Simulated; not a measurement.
**Forms of Ga₃BSb₂: one energy to predict**

These are results of an electronic-structure code, DFT PBE, scalar-relativistic, plane waves, PAW, not measurements. All cells share a 420 eV cutoff and Γ-centred k meshes spaced at most about 0.3 Å⁻¹ (about 0.25 or finer for metals, 2π included). No spin polarisation.

These are static total energies at zero pressure. Rows are sorted by volume; energies count from the lowest form computed. Coordination counts Sb atoms around B and Ga (those within 1.25 times the shortest such distance or 1.15 times the sum of covalent radii; a plus sign parts nearer from farther groups; the shortest distance is added where it is long for a bond; a slash parts the counts of unlike sites). The table shows 7 of 10 forms computed.

| row | form | source | atoms | coordination | V (Å³/atom) | gap on mesh (eV) | ΔE (meV/atom) |
| --- | --- | --- | --- | --- | --- | --- | --- |
| 1 | P-3m1 | invented | 6 | Ga 3/6 from 4.6 Å, B 6 | 20.1 | 0 | 99 |
| 2 | P4/mmm | invented | 6 | Ga 4 from 3.4 Å/8 from 3.4 Å, B 2 from 4.0 Å | 20.3 | 0 | 258 |
| 3 | Pmm2 | invented | 6 | Ga 4/6/6 from 3.1 Å, B 2 | 21.6 | 0 | ? |
| 4 | P3m1 | invented | 6 | Ga 3/3+3/3+3 from 3.6 Å, B 3 | 21.9 | 0 | 0 |
| 5 | P-4m2 | invented | 6 | Ga 4/4 from 3.3 Å, B 4 from 2.6 Å | 23.2 | 0 | 267 |
| 6 | P6/mmm | invented | 6 | Ga 4 from 3.2 Å, B 6 from 3.1 Å | 23.3 | 0 | 575 |
| 7 | P3m1 | invented | 6 | Ga 1/3/4, B 6 from 4.0 Å | 23.7 | 0 | 75 |

The cell of row 3:

```
CELL_PARAMETERS angstrom
3.66981 0.00000 0.00000
0.00000 4.30019 0.00000
0.00000 0.00000 8.21854
ATOMIC_POSITIONS crystal
Ga 0.50000 0.00000 0.87361
Ga 0.50000 0.00000 0.27455
Ga 0.50000 0.50000 0.50011
B 0.50000 0.50000 0.22072
Sb 0.00000 0.50000 0.04595
Sb 0.00000 0.00000 0.58506
```

Problem. How far above the lowest form does the open row lie?

Solution. 27 meV/atom, which puts it above row 4 and below row 7. The shortest distance is 2.20 Å (Ga–B) in row 3 and 2.09 Å (Ga–B) in the lowest form (row 4).

An observed structure of this formula, if there is one, may be missing.

For metals, differences of a few meV/atom aren't resolved. These runs have no spin–orbit coupling, which can matter for Sb. Cells relaxed within their symmetry can be saddle points. Some candidate types were left out of the draw beforehand, so a known form may be missing.
